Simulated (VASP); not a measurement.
# LaZr7O16 (a cell with a defect) in VASP: further runs, part 2 of 2

VASP 6.6.1. The steps go on from the part before.

**3. Electric field gradients, r2SCAN**

File POSCAR:

```
LaZr7O16
1.0
    0.0000000000      5.0901454116      5.0901454116
    5.0901454116      0.0000000000      5.0901454116
    5.0901454116      5.0901454116      0.0000000000
La Zr O
1 7 16
Direct
    0.0000000000      0.0000000000      0.0000000000
    0.0000000000      0.0000000000      0.5000000000
    0.0000000000      0.5000000000      0.0000000000
    0.0000000000      0.5000000000      0.5000000000
    0.5000000000      0.0000000000      0.0000000000
    0.5000000000      0.0000000000      0.5000000000
    0.5000000000      0.5000000000      0.0000000000
    0.5000000000      0.5000000000      0.5000000000
    0.1331848243      0.1331848243      0.1331848243
    0.1331848243      0.1331848243      0.6004455270
    0.1331848243      0.6004455270      0.1331848243
    0.1315392825      0.6228202392      0.6228202392
    0.6004455270      0.1331848243      0.1331848243
    0.6228202392      0.1315392825      0.6228202392
    0.6228202392      0.6228202392      0.1315392825
    0.6228202392      0.6228202392      0.6228202392
    0.3771797608      0.3771797608      0.3771797608
    0.3771797608      0.3771797608      0.8684607175
    0.3771797608      0.8684607175      0.3771797608
    0.3995544730      0.8668151757      0.8668151757
    0.8684607175      0.3771797608      0.3771797608
    0.8668151757      0.3995544730      0.8668151757
    0.8668151757      0.8668151757      0.3995544730
    0.8668151757      0.8668151757      0.8668151757
```

File INCAR.step1:

```
SYSTEM = LaZr7O16
  PREC = Accurate
  ENCUT = 520
  ISMEAR = -1
  SIGMA = 0.01
  LREAL = Auto
  LASPH = .TRUE.
  NELM = 100
  NELECT = 192.0
  NBANDS = 114
  GGA = PE
  ALGO = Normal
  EDIFF = 1E-4
  LWAVE = .TRUE.
  LCHARG = .FALSE.
```

File INCAR.step2:

```
SYSTEM = LaZr7O16
  PREC = Accurate
  ENCUT = 520
  EDIFF = 1E-8
  ISMEAR = -1
  SIGMA = 0.01
  LREAL = Auto
  LASPH = .TRUE.
  NELM = 100
  ALGO = Normal
  ISIF = 2
  LWAVE = .FALSE.
  LCHARG = .FALSE.
  METAGGA = R2SCAN
  LMIXTAU = .TRUE.
  LEFG = .TRUE.
  NELECT = 192.0
  NBANDS = 114
  ISTART = 1
```

File KPOINTS:

```
Automatic mesh
0
G
  3 3 3
  0 0 0
```

Potentials or basis: VASP PAW PBE potentials, release 64 (La, Zr_sv, O).

On the command line:

```bash
$ cat potpaw_PBE.64/La/POTCAR potpaw_PBE.64/Zr_sv/POTCAR potpaw_PBE.64/O/POTCAR > POTCAR
$ cp INCAR.step1 INCAR
$ mpirun -np 1 vasp_std > vasp.out
$ cp INCAR.step2 INCAR
$ mpirun -np 1 vasp_std > vasp.out
```

OUTCAR:

```text
SYSTEM = LaZr7O16
   PREC = Accurate
   ENCUT = 520
   EDIFF = 1E-8
   ISMEAR = -1
   LREAL = Auto
   LASPH = .TRUE.
   NELM = 100
   ISIF = 2
   METAGGA = R2SCAN
   NELECT = 192.0
   ISTART = 1

 ion  position               nearest neighbor table
   1  0.000  0.000  0.000-   9 2.35  24 2.35  11 2.35  13 2.35  20 2.35  22 2.35  23 2.35  10 2.35
                             5 3.60   2 3.60   3 3.60   2 3.60   4 3.60   6 3.60   3 3.60   4 3.60
   2  0.000  0.000  0.500-  10 2.16  23 2.16   9 2.16  24 2.16  19 2.22  21 2.22  12 2.22  14 2.22
                             6 3.60   1 3.60   4 3.60   1 3.60   3 3.60   5 3.60   3 3.60   4 3.60
   3  0.000  0.500  0.000-  11 2.16  22 2.16   9 2.16  24 2.16  18 2.22  21 2.22  12 2.22  15 2.22
                             7 3.60   1 3.60   4 3.60   2 3.60   4 3.60   8 3.60   1 3.60   2 3.60
   4  0.000  0.500  0.500-  10 2.16  11 2.16  22 2.16  23 2.16  16 2.22  17 2.22  12 2.22  21 2.22
                             8 3.60   2 3.60   3 3.60   1 3.60   3 3.60   7 3.60   1 3.60   2 3.60
   5  0.500  0.000  0.000-  13 2.16  20 2.16   9 2.16  24 2.16  18 2.22  19 2.22  14 2.22  15 2.22
                             7 3.60   1 3.60   6 3.60   2 3.60   6 3.60   8 3.60   3 3.60   7 3.60
   6  0.500  0.000  0.500-  10 2.16  13 2.16  20 2.16  23 2.16  16 2.22  17 2.22  14 2.22  19 2.22
                             8 3.60   2 3.60   5 3.60   1 3.60   5 3.60   7 3.60   4 3.60   7 3.60
   7  0.500  0.500  0.000-  11 2.16  13 2.16  20 2.16  22 2.16  16 2.22  17 2.22  15 2.22  18 2.22
                             8 3.60   3 3.60   5 3.60   4 3.60   6 3.60   8 3.60   1 3.60   5 3.60
   8  0.500  0.500  0.500-  12 2.17  14 2.17  15 2.17  18 2.17  19 2.17  21 2.17  17 2.17  16 2.17
                             7 3.60   4 3.60   6 3.60   3 3.60   5 3.60   7 3.60   2 3.60   5 3.60
   9  0.133  0.133  0.133-   2 2.16   3 2.16   5 2.16   1 2.35
  10  0.133  0.133  0.600-   2 2.16   4 2.16   6 2.16   1 2.35
  11  0.133  0.600  0.133-   3 2.16   4 2.16   7 2.16   1 2.35
  12  0.132  0.623  0.623-   8 2.17   3 2.22   2 2.22   4 2.22
  13  0.600  0.133  0.133-   5 2.16   6 2.16   7 2.16   1 2.35
  14  0.623  0.132  0.623-   8 2.17   5 2.22   2 2.22   6 2.22
[... 8 lines left out ...]
  23  0.867  0.867  0.400-   2 2.16   4 2.16   6 2.16   1 2.35
  24  0.867  0.867  0.867-   2 2.16   3 2.16   5 2.16   1 2.35

  LATTYP: Found a face centered cubic cell.
 ALAT       =    10.1802908232

  Lattice vectors:

 A1 = (   0.0000000000,   5.0901454116,   5.0901454116)
 A2 = (   5.0901454116,   0.0000000000,   5.0901454116)
 A3 = (   5.0901454116,   5.0901454116,   0.0000000000)

Analysis of symmetry for initial positions (statically):
=====================================================================
 Subroutine PRICEL returns:
 Original cell was already a primitive cell.

 Routine SETGRP: Setting up the symmetry group for a
 face centered cubic supercell.

 Subroutine GETGRP returns: Found 48 space group operations
 (whereof 48 operations were pure point group operations)
 out of a pool of 48 trial point group operations.

The static configuration has the point symmetry O_h .

Analysis of symmetry for dynamics (positions and initial velocities):
=====================================================================
 Subroutine PRICEL returns:
 Original cell was already a primitive cell.

 Routine SETGRP: Setting up the symmetry group for a
 face centered cubic supercell.

 Subroutine GETGRP returns: Found 48 space group operations
 (whereof 48 operations were pure point group operations)
 out of a pool of 48 trial point group operations.

The dynamic configuration has the point symmetry O_h .

[... 166 lines left out ...]
  free energy    TOTEN  =      -363.09216512 eV

  energy without entropy =     -363.09216512  energy(sigma->0) =     -363.09216512

 E-fermi :   7.4995     XC(G=0): -12.6218

 val. band max:        7.2193036818   @ k =   0.0000   0.0000   0.0000
 cond. band min:      11.1906795383   @ k =   0.0000   0.0000   0.0000
 fundamental gap:      3.9713758564
 Fermi energy:         7.4994801231

 k-point     1 :       0.0000    0.0000    0.0000
  band No.  band energies     occupation
      1     -42.3286      2.00000
      2     -42.2935      2.00000
      3     -42.2935      2.00000
      4     -42.2935      2.00000
      5     -42.2765      2.00000
      6     -42.2765      2.00000
[... 433 lines left out ...]
    107      12.2786      0.00000
    108      12.2803      0.00000
 [bands above 108 left out]

------------------------ aborting loop because EDIFF is reached ----------------------------------------

  FORCE on cell =-STRESS in cart. coord.  units (eV):
  Direction    XX          YY          ZZ          XY          YZ          ZX
  --------------------------------------------------------------------------------------
  -------------------------------------------------------------------------------------
  Total       31.3607469     31.3607469     31.3607469      0.0000000     -0.0000000      0.0000000
  in kB      190.4918577    190.4918577    190.4918577      0.0000000     -0.0000000      0.0000000
  external PRESSURE =     190.4918577 kB  Pullay stress =       0.0000000 kB

 VOLUME and BASIS-vectors are now :
 -----------------------------------------------------------------------------
  energy-cutoff  :      520.00
  volume of cell :      263.77
      direct lattice vectors                 reciprocal lattice vectors
     0.000000000  5.090145412  5.090145412    -0.098229021  0.098229021  0.098229021
     5.090145412  0.000000000  5.090145412     0.098229021 -0.098229021  0.098229021
     5.090145412  5.090145412  0.000000000     0.098229021  0.098229021 -0.098229021

 POSITION                                       TOTAL-FORCE (eV/Angst)
 -----------------------------------------------------------------------------------
      0.00000      0.00000      0.00000         0.000000     -0.000000     -0.000000
      2.54507      2.54507      0.00000         0.000000     -0.000000     -0.000000
      2.54507      0.00000      2.54507         0.000000     -0.000000     -0.000000
      5.09015      2.54507      2.54507         0.000000     -0.000000      0.000000
      0.00000      2.54507      2.54507         0.000000     -0.000000      0.000000
      2.54507      5.09015      2.54507         0.000000     -0.000000      0.000000
[... 16 lines left out ...]
      6.44601      6.44601      8.82443         0.016134      0.016134     -0.016134
      8.82443      8.82443      8.82443        -0.016134     -0.016134     -0.016134
 -----------------------------------------------------------------------------------
    total drift:                               -0.000000      0.000000     -0.000000

  FREE ENERGIE OF THE ION-ELECTRON SYSTEM (eV)
  ---------------------------------------------------
  free  energy   TOTEN  =      -363.0921651200 eV

  energy  without entropy=     -363.0921651200  energy(sigma->0) =     -363.09216512

 Electric field gradients (V/A^2)
---------------------------------------------------------------------
 ion       V_xx      V_yy      V_zz      V_xy      V_xz      V_yz
---------------------------------------------------------------------
   1       0.000    -0.000     0.000     0.000     0.000     0.000
   2      16.283    16.283   -32.566   -15.114    -0.000    -0.000
   3      16.283   -32.566    16.283    -0.000   -15.114    -0.000
   4     -32.566    16.283    16.283    -0.000    -0.000    15.114
   5     -32.566    16.283    16.283    -0.000    -0.000   -15.114
   6      16.283   -32.566    16.283    -0.000    15.114    -0.000
[... 16 lines left out ...]
  23       0.000     0.000    -0.001    -8.699     8.703     8.703
  24      -0.000    -0.000    -0.000    -8.698    -8.698    -8.698
---------------------------------------------------------------------

 Electric field gradients after diagonalization (V/A^2)
 (convention: |V_zz| > |V_xx| > |V_yy|)
----------------------------------------------------------------------
 ion       V_xx      V_yy      V_zz     asymmetry (V_yy - V_xx)/ V_zz
----------------------------------------------------------------------
   1      -0.000    -0.000     0.000       0.000
   2      31.397     1.169   -32.566       0.928
   3      31.397     1.169   -32.566       0.928
   4      31.397     1.170   -32.566       0.928
   5      31.397     1.169   -32.566       0.928
   6      31.397     1.170   -32.566       0.928
[... 16 lines left out ...]
  23       8.703     8.699   -17.403       0.000
  24       8.698     8.698   -17.397       0.000
----------------------------------------------------------------------

           NMR quadrupolar parameters

 Cq : quadrupolar parameter    Cq=e*Q*V_zz/h
 eta: asymmetry parameters     (V_yy - V_xx)/ V_zz
 Q  : nuclear electric quadrupole moment in mb (millibarn)
----------------------------------------------------------------------
 ion       Cq(MHz)       eta       Q (mb)
----------------------------------------------------------------------
   1       0.000       0.000       1.000
   2      -0.079       0.928       1.000
   3      -0.079       0.928       1.000
   4      -0.079       0.928       1.000
   5      -0.079       0.928       1.000
   6      -0.079       0.928       1.000
[... 16 lines left out ...]
  23      -0.042       0.000       1.000
  24      -0.042       0.000       1.000
----------------------------------------------------------------------
```

Run time: 17 min. Hardware: 1 thread of AMD EPYC 9R14 (Zen 4), shared host; peak memory 0.47 GiB.

Results:

| Quantity | Value |
| --- | --- |
| Free energy | -363.0922 eV |
| Largest force | 0.028 eV/Å |
| Band gap on the k mesh | 3.97 eV, direct |

Forces in eV/Å, atoms in the order of the input:
```
La   0.000  0.000  0.000
Zr   0.000  0.000  0.000
Zr   0.000  0.000  0.000
Zr   0.000  0.000  0.000
Zr   0.000  0.000  0.000
Zr   0.000  0.000  0.000
Zr   0.000  0.000  0.000
Zr   0.000  0.000  0.000
O    0.016  0.016  0.016
O   -0.016 -0.016  0.016
O   -0.016  0.016 -0.016
O   -0.001  0.001  0.001
O    0.016 -0.016 -0.016
O    0.001 -0.001  0.001
O    0.001  0.001 -0.001
O   -0.001 -0.001 -0.001
O    0.001  0.001  0.001
O   -0.001 -0.001  0.001
O   -0.001  0.001 -0.001
O   -0.016  0.016  0.016
O    0.001 -0.001 -0.001
O    0.016 -0.016  0.016
O    0.016  0.016 -0.016
O   -0.016 -0.016 -0.016
```

Electric field gradients, principal values (V/Å²):
```csv
atom,Vxx,Vyy,Vzz
1 La,0.000,0.000,0.000
2 Zr,1.169,31.397,-32.566
3 Zr,1.169,31.397,-32.566
4 Zr,1.170,31.397,-32.566
5 Zr,1.169,31.397,-32.566
6 Zr,1.170,31.397,-32.566
7 Zr,1.170,31.397,-32.566
8 Zr,0.000,0.000,0.000
9 O,8.698,8.698,-17.397
10 O,8.699,8.703,-17.403
11 O,8.699,8.703,-17.403
12 O,8.238,8.241,-16.479
13 O,8.699,8.703,-17.403
14 O,8.238,8.241,-16.479
15 O,8.238,8.241,-16.479
16 O,8.238,8.238,-16.475
17 O,8.238,8.238,-16.475
18 O,8.238,8.241,-16.479
19 O,8.238,8.241,-16.479
20 O,8.699,8.703,-17.403
21 O,8.238,8.241,-16.479
22 O,8.699,8.703,-17.403
23 O,8.699,8.703,-17.403
24 O,8.698,8.698,-17.397
```

Caveat: the cell carries a net charge on a neutralising background, which shifts energy and pressure; the cell is charged against a uniform background, so pressure and absolute levels hang on convention; the PAW data sets were made with another functional, which shifts forces and pressure a little; spin-orbit coupling is left out, which moves the levels of the heavy elements. r2SCAN opens gaps a little over a GGA but as a rule still falls short of measured ones.
